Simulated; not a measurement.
Co started in the widest void in diamond, 65 atoms, charge +2

All numbers come from an electronic-structure code (PAW, plane waves, no spin–orbit coupling) at the single k point (¼, ¼, ¼) without its symmetry partners. The atoms were relaxed with PBEsol in a fixed cell; other functionals are single points on those atoms unless said otherwise. The valence top and gap of the host come from its small cell on a dense mesh, with the band extrema sought between the mesh points, lined up by the mean potential, PBEsol gap 4.03 eV. The charge correction uses an assumed dielectric constant of 5.7.

Cell: a = 7.108 Å, b = 7.108 Å, c = 7.108 Å, α = 90.00°, β = 90.00°, γ = 90.00°.

Nearest atoms after relaxation, from the placed atom (for vacancies from the middle of the vacant sites): C at 1.71 Å, C at 1.75 Å, C at 1.79 Å, C at 1.80 Å, C at 1.83 Å, C at 1.83 Å, C at 1.88 Å, C at 1.95 Å.

Chemical potentials μ are those of reference phases of the elements at zero temperature by the same functional (the usual solids, diamond for C, grey Sn, and the molecules H2, N2, O2, F2, Cl2, Br2 and S8).

```tsv
functional	E(defect) − E(host) − Σ nμ + q·E_VBM (eV)	monopole (eV)	alignment (eV)	formation energy at E_F = VBM (eV)	moment (μB)	wall time, shared host
PBEsol	11.10	2.02	0.42	13.54	1.0	2.7 min on 7 threads of Neoverse-V2 (relaxation)
```

(1) How does the monopole term follow by hand for this cubic cell?

One k point and a cell of this size can leave errors of several tenths of an eV in such numbers.

Answers

(1) q²·α·e²/(4πε₀)/(2εL) with the Madelung constant α = 2.837 and e²/4πε₀ = 14.40 eV·Å: 4 × 2.837 × 14.40 / (2 × 5.7 × 7.108) = 2.02 eV.
